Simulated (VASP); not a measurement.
**RbH: phonons with PBEsol**

The system is RbH.

```
Rb H
1.0
     0.00000    3.20500    3.20500
     3.20500    0.00000    3.20500
     3.20500    3.20500    0.00000
Rb H
1 1
Cartesian
  0.0000 0.0000 0.0000
  1.6025 1.6025 1.6025
```

The cell comes from a database or a generator and needn't be the stable form of this composition.

```yaml
Program: VASP 6.6.1
Task: phonons
Functional: PBEsol
Potentials_or_basis: VASP PAW PBE potentials, release 64 (Rb_sv, H)
Cutoff: 520 eV
k_mesh: 6 × 6 × 6
Occupations: gaussian, width 0.01 eV
Spin: no spin polarisation
Dipole_correction: no
Further_INCAR_settings: ALGO = Normal; EDIFF = 1e-08; NBANDS = 12; IBRION = 8; NSW = 1
```

```json
{"Electronic dielectric tensor (diagonal)": "2.50", "Born charges (mean of the diagonal)": "Rb +0.95; H -0.95 e", "Highest phonon frequency at Γ, LO-TO splitting left out": "533 cm⁻¹"}
```

Phonon frequencies in cm⁻¹ (negative: imaginary):
```csv
q point,frequencies
"(0.000, 0.000, 0.000)",0 0 0 533 533 533
```

Electronic dielectric tensor:
```
2.50 0.00 0.00
0.00 2.50 0.00
0.00 0.00 2.50
```

Born effective charge tensors (e):
atom 1, Rb
```
0.95 0.00 0.00
0.00 0.95 0.00
0.00 0.00 0.95
```
atom 2, H
```
-0.95  0.00  0.00
 0.00 -0.95  0.00
 0.00  0.00 -0.95
```

It took 5 min on 1 thread of Intel(R) Xeon(R) Platinum 8488C (Sapphire Rapids), on a shared host, peak memory 0.28 GiB.
